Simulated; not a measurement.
# How far is this ZnCd3Se2S2 from the hull?

Theory: DFT PBE, scalar-relativistic, plane waves, PAW. All cells share a 420 eV cutoff and Γ-centred k meshes spaced about 0.3 Å⁻¹ or finer (0.25 for metals, 2π included). No spin polarisation.

Formation energies are uncorrected and refer to the elements' standard structures at the same level.

These are static total energies at zero pressure. The reference forms of S and Se are held partly by dispersion forces, which this level lacks.

The competitors are the elements and 21 reference phases of this chemical system (from databases or known types, among them Cd2S, Cd2SeS, CdS, CdS2, CdSe, CdSe2, Zn2SeS, Zn3Cd), relaxed at the same level; other known phases may be missing.

The candidate was reached from: a cell proposed by chemical analogy.

```cif
data_structure
_symmetry_space_group_name_H-M 'Pmn2_1'
_symmetry_Int_Tables_number 31
_cell_length_a 8.4227
_cell_length_b 7.2721
_cell_length_c 6.8425
_cell_angle_alpha 90.000
_cell_angle_beta 90.000
_cell_angle_gamma 90.000
_cell_volume 419.11
loop_
_atom_site_label
_atom_site_type_symbol
_atom_site_symmetry_multiplicity
_atom_site_Wyckoff_symbol
_atom_site_fract_x
_atom_site_fract_y
_atom_site_fract_z
_atom_site_occupancy
Zn1 Zn 2 a 0.50000 0.15823 0.50843 1
Cd1 Cd 4 b 0.25117 0.67763 0.49158 1
Cd2 Cd 2 a 0.00000 0.15301 0.50590 1
Se1 Se 4 b 0.73753 0.32405 0.38301 1
S1 S 2 a 0.00000 0.83070 0.35362 1
S2 S 2 a 0.50000 0.85583 0.38285 1
```

Task: Is it stable, and against what?

Result: Not stable. Its formation energy is -0.670 eV/atom. The lowest competing mixture at this composition is this:

```
phase       space group             source  share of atoms  ΔE_f (eV/atom)
  CdS  P6_3mc (No. 186)                COD          0.2500          -0.660
 CdSe   F-43m (No. 216)  Materials Project          0.5000          -0.633
  ZnS   F-43m (No. 216)                COD          0.2500          -0.822
```

The mixture lies at -0.687 eV/atom, and the candidate lies 17 meV/atom above it (16 meV/atom from unrounded values). The candidate matches no cell in the subsets of the Crystallography Open Database and the Materials Project at hand. Such a margin is small enough for a metastable phase. Phonons aren't part of this comparison.
